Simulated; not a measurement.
# What a trial cell of La4Hf2O relaxes into

These are results of DFT PBE, scalar-relativistic, plane waves, PAW, not measurements. Cutoff 420 eV, Gaussian smearing, Γ-centred meshes. Cell and atoms relax first on a coarse mesh, the cell is then made exact in the group found at 0.06 to 0.08 Å, and last on a converged mesh; the steps can't lower the symmetry of their start. No spin polarisation.

This trial cell of La4Hf2O was written down by chemical analogy (I-42m, No. 121). Its size is a guess.

```yaml
crystal:
  lattice:
    - [-3.70000, 3.70000, 3.00000]
    - [3.70000, -3.70000, 3.00000]
    - [3.70000, 3.70000, -3.00000]
  atoms:
    - { symbol: La, position: [0.57000, 0.57000, 0.66000] }
    - { symbol: La, position: [0.91000, 0.91000, 0.34000] }
    - { symbol: La, position: [0.09000, 0.43000, 0.00000] }
    - { symbol: La, position: [0.43000, 0.09000, 0.00000] }
    - { symbol: Hf, position: [0.50000, 0.00000, 0.50000] }
    - { symbol: Hf, position: [0.00000, 0.50000, 0.50000] }
    - { symbol: O, position: [0.00000, 0.00000, 0.00000] }
```

The zero of energy is the elements' standard structures at the same level (O₂ as a molecule); no fitted shifts are applied.

Task: What does it relax into?

Result: The symmetry stays I-42m (No. 121). The volume per atom grows by 31.6 %, from 23.5 to 30.9 Å³. The shortest distance goes from 2.37 Å (La–O) to 2.35 Å (La–O). The ratio c/a of the conventional cell changes by a factor of 0.79. Conventional cell: a = 8.762 Å, c = 5.634 Å. Around La lie 1 O at 2.35 Å, 4 Hf at 3.60–3.62 Å and 7 La at 3.70–3.92 Å; Hf is surrounded by 2 Hf at 2.82 Å and 8 La at 3.60–3.62 Å; O is surrounded by 4 La at 2.35 Å.

```
La Hf O
1.0
    -4.38083    4.38083    2.81704
     4.38083   -4.38083    2.81704
     4.38083    4.38083   -2.81704
La Hf O
4 2 1
Direct
  0.60040 0.60040 0.69414
  0.90626 0.90626 0.30586
  0.09374 0.39960 0.00000
  0.39960 0.09374 0.00000
  0.50000 0.00000 0.50000
  0.00000 0.50000 0.50000
  0.00000 0.00000 0.00000
```

Task: Give its energy and gap.

Result: The energy over the elements is −0.54 eV/atom and the gap on the 8×8×8 mesh of the 7-atom cell is 0 eV (a metal).

The last run used Gaussian smearing of 0.10 eV. These runs have no spin–orbit coupling, which can matter for Hf. The cell is a metal run without spin; a magnetic state may lie lower. Symmetry constrained the relaxation, so the result can be a saddle point. Another cell of the same search, in P4/mmm, lies 69 meV/atom lower, so this cell isn't the stable form at this level.

Time and hardware: 3 of the runs behind this (PBE cell relaxation; inputs of 7 atoms) needed 2.8 to 8.9 min of wall time each, on one thread of Intel Xeon at 2.7 GHz. Launch command: `dft run input.yaml --threads 1 --pin off --max-ram 2560MiB --backend cpu --events-out ev --progress --plain --runs-dir out`. The hosts were shared, and the program was a development build.
